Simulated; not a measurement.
A relaxed cell of In₇W is given with its symmetry left out. The cell was found from a proposed guess, not taken from experiment.

Method: DFT PBE, scalar-relativistic, plane waves, PAW. Cutoff 420 eV, Γ-centred mesh, Gaussian smearing, no spin polarisation.

```
In W
1.0
     3.29000    0.00000    0.00000
     0.00000    3.29000    0.00000
     0.00000    0.00000   37.79391
In W
14 2
Direct
  0.50000 0.00000 0.53327
  0.00000 0.50000 0.46673
  0.50000 0.00000 0.40068
  0.00000 0.50000 0.73146
  0.50000 0.00000 0.66525
  0.00000 0.50000 0.86596
  0.50000 0.00000 0.79733
  0.00000 0.50000 0.06729
  0.50000 0.00000 0.93271
  0.50000 0.00000 0.13404
  0.00000 0.50000 0.20267
  0.50000 0.00000 0.26854
  0.00000 0.50000 0.33475
  0.00000 0.50000 0.59932
  0.00000 0.50000 0.98296
  0.50000 0.00000 0.01704
```

Energies over the elements count from the elements' standard structures at the same level, with no fitted energy shifts.

Problem. What space group does it have?

Solution. P4/nmm (No. 129). Conventional cell: a = 3.290 Å, c = 37.794 Å. In on its first site is surrounded by 12 In at 3.29–3.43 Å; around In on its second site lie 12 In at 3.29–3.41 Å; In on its third site is surrounded by 12 In at 3.29–3.42 Å; W is surrounded by 4 W at 2.66 Å, 4 In at 3.00 Å, 1 In at 3.19 Å and 4 W at 3.29 Å; 4 more sites not described.

Problem. What is its formation energy per atom?

Solution. +0.11 eV/atom. The separate elements lie lower, so it is unstable against them.

Problem. Is it a metal?

Solution. Yes, bands cross the Fermi level on the 10×10×1 mesh.

The last run used a 10×10×1 mesh (in the run's order of axes) for its 16-atom cell and Gaussian smearing of 0.10 eV. These runs have no spin–orbit coupling, which can matter for W. A later test with randomly moved atoms came back to the same energy, though modes that don't fit the test's cell weren't probed.

Timing: of two of the runs behind this (PBE cell relaxation; inputs of 16 atoms), the shorter took 2.2 min of wall time and the longer 10 min, on one thread of Intel Xeon Platinum 8488C (Sapphire Rapids). Launch command: `dft run input.yaml --threads 1 --pin off --max-ram 2560MiB --backend cpu --events-out ev --progress --plain --runs-dir out`. The hosts were shared, and the program was a development build.
